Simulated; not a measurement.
The calculation used an electronic-structure code, DFT PBE, scalar-relativistic, plane waves, PAW. Several structures of SiP7 from a search were relaxed, and the powder pattern of one of them was computed from 10° to 70° in 2θ (λ = 1.5406 Å).

Cu Kα1 powder pattern (kinematic, no thermal factors).
```csv
2θ (°),relative intensity
36.54,100
52.64,65
65.78,22
```

Question: Which structure gives it?
A.

```cif
data_structure
_symmetry_space_group_name_H-M 'Pm'
_symmetry_Int_Tables_number 6
_cell_length_a 4.2551
_cell_length_b 3.3859
_cell_length_c 10.5765
_cell_angle_alpha 90.000
_cell_angle_beta 92.203
_cell_angle_gamma 90.000
_cell_volume 152.27
loop_
_atom_site_label
_atom_site_type_symbol
_atom_site_symmetry_multiplicity
_atom_site_Wyckoff_symbol
_atom_site_fract_x
_atom_site_fract_y
_atom_site_fract_z
_atom_site_occupancy
Si1 Si 1 a 0.07505 0.00000 0.88828 1
P1 P 1 b 0.58182 0.50000 0.09411 1
P2 P 1 b 0.43340 0.50000 0.88762 1
P3 P 1 a 0.92926 0.00000 0.09924 1
P4 P 1 a 0.58007 0.00000 0.60686 1
P5 P 1 a 0.40940 0.00000 0.40202 1
P6 P 1 b 0.06304 0.50000 0.40818 1
P7 P 1 b 0.92796 0.50000 0.61370 1
```

B.

```cif
data_structure
_symmetry_space_group_name_H-M 'Pm-3m'
_symmetry_Int_Tables_number 221
_cell_length_a 4.9142
_cell_length_b 4.9142
_cell_length_c 4.9142
_cell_angle_alpha 90.000
_cell_angle_beta 90.000
_cell_angle_gamma 90.000
_cell_volume 118.67
loop_
_atom_site_label
_atom_site_type_symbol
_atom_site_symmetry_multiplicity
_atom_site_Wyckoff_symbol
_atom_site_fract_x
_atom_site_fract_y
_atom_site_fract_z
_atom_site_occupancy
Si1 Si 1 a 0.00000 0.00000 0.00000 1
P1 P 3 d 0.50000 0.00000 0.00000 1
P2 P 3 c 0.00000 0.50000 0.50000 1
P3 P 1 b 0.50000 0.50000 0.50000 1
```

C.

```cif
data_structure
_symmetry_space_group_name_H-M 'R3m:H'
_symmetry_Int_Tables_number 160
_cell_length_a 6.9264
_cell_length_b 6.9264
_cell_length_c 9.5795
_cell_angle_alpha 90.000
_cell_angle_beta 90.000
_cell_angle_gamma 120.000
_cell_volume 398.00
loop_
_atom_site_label
_atom_site_type_symbol
_atom_site_symmetry_multiplicity
_atom_site_Wyckoff_symbol
_atom_site_fract_x
_atom_site_fract_y
_atom_site_fract_z
_atom_site_occupancy
Si1 Si 3 a 0.33333 0.66667 0.68327 1
P1 P 9 b 0.49863 0.50137 0.00500 1
P2 P 3 a 0.33333 0.66667 0.21774 1
P3 P 9 b 0.16894 0.83106 0.88810 1
```

Answer: B. Its strongest line, at 2θ = 36.54°, has d = λ/(2 sin θ) = 2.457 Å and is the (2 0 0) reflection of the conventional Pm-3m cell with a = 4.914 Å. The others have their strongest lines at 34.7° (Pm); 35.3° (R3m). In energy it lies 57 meV/atom above the lowest of those shown.

These are computed cells and needn't be stable.

Run times: 3 of the runs behind this (PBE cell relaxation; inputs of 8 atoms) needed 23 s to 11 min of wall time each, on one thread of Intel Xeon at 2.7 GHz. Launch command: `dft run input.yaml --threads 1 --pin off --max-ram 2560MiB --backend cpu --events-out ev --progress --plain --runs-dir out`. The hosts were shared, and the program was a development build.
